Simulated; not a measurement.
**YTl$_{2}$ single point**

Input file of the program:

```yaml
crystal:
  lattice:
    - [0.07453, 4.383487, 4.47498]
    - [4.55066, 0.06631, 4.4832]
    - [4.53413, 4.375177, 0.08284]
  atoms:
    - { symbol: "Y", position: [0.004923, 0.99661, 0.987413] }
    - { symbol: "Y", position: [0.221281, 0.2532, 0.246453] }
    - { symbol: Tl, position: [0.623136, 0.630446, 0.632398] }
    - { symbol: Tl, position: [0.097239, 0.65268, 0.626326] }
    - { symbol: Tl, position: [0.649358, 0.614607, 0.141926] }
    - { symbol: Tl, position: [0.60443, 0.132029, 0.623884] }
kpoints:
  mp_grid: { grid: [4, 4, 4], shift: [0.0, 0.5, 0.5] }
magnetization:
  spin_polarized: false
scf:
  occupations: { method: fermi_dirac }
  lower_state_search: "off"
  max_iter: 200
hamiltonian:
  pseudopotentials: { kind: paw }
  xc: r2scan
basis:
  ecutwfc: 500
  fft_grid_basis: typed
output:
  forces: true
  stress: true
  eigenvalues: true
  bader: true
  populations: true
  elf: true
  write_potential: true
  volumetric_format: npy
  dos:
    e_range: [-12, 8]
    de: 0.05
    projected: { site_lists: { Tl: [Tl], "Y": ["Y"] } }
checkpoint:
  read: saved_state
```

The run starts from an earlier solution of this cell. 

Excerpt of what it printed:

```
SCF iter   1: F=-53554.3765 eV  Δρ=4.95e-4  dr2=3.33e-4  dr2_τ=3.96e-4
SCF iter   2: F=-53554.3768 eV  Δρ=2.70e-4  dr2=1.05e-4  dr2_τ=2.23e-5
SCF iter   3: F=-53554.3769 eV  Δρ=6.10e-5  dr2=1.40e-5  dr2_τ=7.57e-7
SCF iter   4: F=-53554.3768 eV  Δρ=2.49e-5  dr2=1.55e-6  dr2_τ=1.34e-7
SCF iter   5: F=-53554.3768 eV  Δρ=7.37e-6  dr2=1.94e-7  dr2_τ=4.63e-9
SCF iter   6: F=-53554.3768 eV  Δρ=2.90e-6  dr2=3.60e-8  dr2_τ=1.14e-9
Free energy (F): -53554.3768 eV
Harris-Foulkes:  -53554.3768 eV  (|F-HF|=7.95e-9)
Internal energy: -53554.2463 eV  (E = F + TS)
E sigma→0 (E₀):  -53554.3115 eV
Entropy (-TS):   -0.1306 eV (-21.763 meV/atom)
Fermi energy:    10.7558 eV
--- Per-component energies (eV) ---
  E_band       = -232.9129
  E_kinetic    = 1949.0088
  E_local      = -4939.2776  (includes V_loc(G=0)·N_el)
  E_nonlocal   = 1366.5168
  E_hartree    = 1808.0524
  E_xc         = -1205.5545
  E_vxc        = -1066.3009  (∫ρ·V_xc dr)
  E_paw        = -46459.5403  (= ΣΔE_a)
  E_vpaw       = -1231.8898  (= ΣTr[D̂ρ^β])
  E_aug_tail   = 0.0000  (compensation charges beyond the density's cutoff)
  E_vtau       = 72.9253  (kinetic-family band-sum trace: ∫τ·v_τ [+ j·A + Jᵃ·Aᵃ] dr)
  E_ewald      = -6077.3031
  E_core_change = 3.8511  (= ΣΔE_core)
  E_smearing   = -0.1306  (= −TS)
--- Stress (GPa, compression-positive) ---
       -1.7858       0.2306       0.2243
        0.2306      -1.7242      -0.4551
        0.2243      -0.4551      -1.9333
  P = ⅓ Tr σ = -1.8145 GPa (-18.145 kbar)
--- Löwdin populations: 6 sites ---
  site symbol       q [e]
     0      Y     10.2327
     1      Y     10.2438
     2     Tl     13.3729
     3     Tl     13.3216
     4     Tl     13.3319
     5     Tl     13.3377
  spilling = 0.0022 (of n_electrons = 74.0000)
--- Bader charges: 6 sites ---
  site symbol  charge [e]  shift [e]
     0      Y      1.3420     0.0000
     1      Y      1.3479     0.0000
     2     Tl     -0.7381     0.0000
     3     Tl     -0.6401     0.0000
     4     Tl     -0.6618     0.0000
     5     Tl     -0.6498     0.0000
```

Origin: a cell with some sites substituted, so it need not be a known compound. Caveats: the k mesh is coarse if the cell is a metal.

The run behind this (6 atoms in its input) took 49 s of wall time on 2 threads (processor not recorded). The program was a development build.
